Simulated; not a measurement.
Input and command of a calculation (plane waves; scalar-relativistic PAW potentials unless the input names others):

```yaml
crystal:
  lattice:
    - [4.6418210295, 0.0, 0.0]
    - [-2.3209105147, 4.0199349314, 0.0]
    - [0.0, 0.0, 3.3589918037]
  atoms:
    - { symbol: B, position: [0.0, 0.0, 0.0] }
    - { symbol: B, position: [0.0, 0.0, 0.5] }
    - { symbol: H, position: [0.2468840479, 0.0, 0.25] }
    - { symbol: H, position: [0.2468840479, 0.2468840479, 0.75] }
    - { symbol: H, position: [0.0, 0.2468840479, 0.25] }
    - { symbol: H, position: [0.7531159521, 0.0, 0.75] }
    - { symbol: H, position: [0.7531159521, 0.7531159521, 0.25] }
    - { symbol: H, position: [0.0, 0.7531159521, 0.75] }
basis:
  ecutwfc: 420
kpoints:
  mp_grid: { grid: [12, 12, 10] }
hamiltonian:
  xc: gga
scf:
  occupations: { method: gaussian, width: 0.02 }
  max_iter: 50
output:
  forces: true
  eigenvalues: true
  stress: true
```

```bash
dft run input.yaml --threads 1 --pin off --max-ram 2560MiB --backend cpu --events-out ev --progress --plain --runs-dir out
```

**Question.** Will this input run?

**Answer.** The program refuses it, because of an unknown functional (hamiltonian.xc: "pbe" → "gga"). With the sound run's settings it is accepted.

Abridged log:
```
Error: YAML parse error: error: line 20 column 7: hamiltonian.xc: unknown variant `gga`, expected one of `lda`, `lda-pw`, `pw92`, `pbe`, `pbesol`, `rpbe`, `revpbe`, `blyp`, `pbe0`, `revpbe0`, `b3lyp`, `b3lyp5`, `hse06`, `wpbeh`, `hiss`, `lc_wpbe`, `cam_b3lyp`, `hf`, `r2scan`, `r2scanh`, `r2scan0`, `r2scan50`
  --> <input>:20:7
   |
18 |   mp_grid: { grid: [12, 12, 10] }
19 | hamiltonian:
20 |   xc: gga
   |       ^ hamiltonian.xc: unknown variant `gga`, expected one of `lda`, `lda-pw`, `pw92`, `pbe`, `pbesol`, `rpbe`, `revpbe`, `blyp`, `pbe0`, `revpbe0`, `b3lyp`, `b3lyp5`, `hse06`, `wpbeh`, `hiss`, `lc_wpbe`, `cam_b3lyp`, `hf`, `r2scan`, `r2scanh`, `r2scan0`, `r2scan50`
21 | scf:
22 |   occupations: { method: gaussian, width: 0.02 }
   |
```